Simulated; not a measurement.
# LuAl2Sn2: reading a single point

```
CELL_PARAMETERS angstrom
4.40394 0.01684 0.00436
-2.18739 3.80683 0.00461
0.00693 0.01247 7.04986
ATOMIC_POSITIONS crystal
Al 0.36079 0.66014 0.65431
Al 0.72600 0.37731 0.35776
Lu 0.01551 0.00361 0.99263
Sn 0.32407 0.68935 0.26346
Sn 0.65079 0.32351 0.79217
```

Method: r2SCAN, no spin polarisation; PAW, plane waves to 500 eV, 5×5×3 (shifted by 0.5, 0.5, 0.5 steps) mesh, cold occupations (width 0.0364 eV), atoms fixed.

**Electronic structure.** It is a metal, with about 2.6 states/eV a cell as the mean within 0.25 eV of the Fermi level, mostly Lu d (37 %), Al p (20 %) and Al s (19 %).
**Formation energy.** 0.02 eV an atom against the elements' usual phases (free molecules for gases, crystals otherwise, with no correction for O₂ or N₂), too near zero to call. Relaxing would lower it.
**Stress.** The pressure is 4.7 GPa (compression positive), so with the atoms held at these fractions the cell would first expand; the forces are large, so a full relaxation may end otherwise. The principal stresses -0.7, 3.9, 10.8 GPa differ, so its shape would change too.
**Forces.** The largest is on Sn4: 2.83 eV/Å, components (2.57, 1.05, -0.58). It makes 170° with the line to a nearest neighbour, Al2 at 2.38 Å, pointing away from it.

Origin: a known structure type with other elements, at an estimated volume, so it need not be a known compound. Caveats: the k mesh is coarse if the cell is a metal; atoms or cell far from equilibrium.

Timing: the run behind this (5 atoms in its input) needed 40 s on one thread (processor not recorded). The program was a development build.
